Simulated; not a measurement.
Below is a relaxed structure of YMnC₆N₆. The cell was found from a structure generator's guess, not taken from experiment.

The calculation used an electronic-structure code, DFT PBE, scalar-relativistic, plane waves, PAW. Cutoff 420 eV, Γ-centred mesh, Gaussian smearing, collinear spin.

```
Y Mn C N
1.0
     0.00000    5.59924    5.59924
     5.59924    0.00000    5.59924
     5.59924    5.59924    0.00000
Y Mn C N
1 1 6 6
Direct
  0.00000 0.00000 0.00000
  0.50000 0.50000 0.50000
  0.77639 0.22361 0.22361
  0.22361 0.77639 0.22361
  0.22361 0.22361 0.77639
  0.22361 0.77639 0.77639
  0.77639 0.22361 0.77639
  0.77639 0.77639 0.22361
  0.67206 0.32794 0.32794
  0.32794 0.67206 0.32794
  0.32794 0.32794 0.67206
  0.32794 0.67206 0.67206
  0.67206 0.32794 0.67206
  0.67206 0.67206 0.32794
```

Energies over the elements count from the elements' standard structures at the same level (N₂ as a molecule), with no fitted energy shifts.

Problem. What space group does it have?

Solution. Fm-3m (No. 225). Conventional cell: a = 11.198 Å. Around Y lie 6 C at 2.50 Å; Mn has 6 N at 1.93 Å; around C lie 1 N at 1.17 Å and 1 Y at 2.50 Å; around N lie 1 C at 1.17 Å and 1 Mn at 1.93 Å.

Problem. How far does it lie from the elements in energy?

Solution. +0.17 eV/atom. A positive value: parting into the elements would lower its energy.

Problem. Is it a metal?

Solution. Yes, bands cross the Fermi level on the 6×6×6 mesh.

Problem. Which magnetic moments does it keep?

Solution. 0.14 μB per atom net, the space between the atoms included; by site: Mn 1.6 μB.

Problem. From what recipe could a structure generator have reached it?

Solution. One such recipe: cyanide-bridged rock-salt net of two metals, 0 guest cations a cell (Fm-3m, No. 225). Other recipes can lead to the same cell.

The last run used collinear spin, a 6×6×6 mesh for its 14-atom cell and Gaussian smearing of 0.10 eV. In such compounds of Mn a zero gap at this level may well be an artefact, since no Hubbard U is applied. The reference form of C is held partly by dispersion forces, which this level lacks. Another magnetic order may lie lower. Symmetry constrained the relaxation, so the result can be a saddle point.

Wall-clock times with 14 atoms in the input, where recorded: PBE single point, 29 s; PBE cell relaxation (2 runs), 2.8 to 3 min each. They ran on one thread of Intel Xeon Platinum 8175M (Skylake/Cascade Lake). Launch command: `dft run input.yaml --threads 1 --pin off --max-ram 2560MiB --backend cpu --events-out ev --progress --plain --runs-dir out`. This isn't a like-for-like benchmark. The hosts were shared, so the times are rough. The program was a development build.
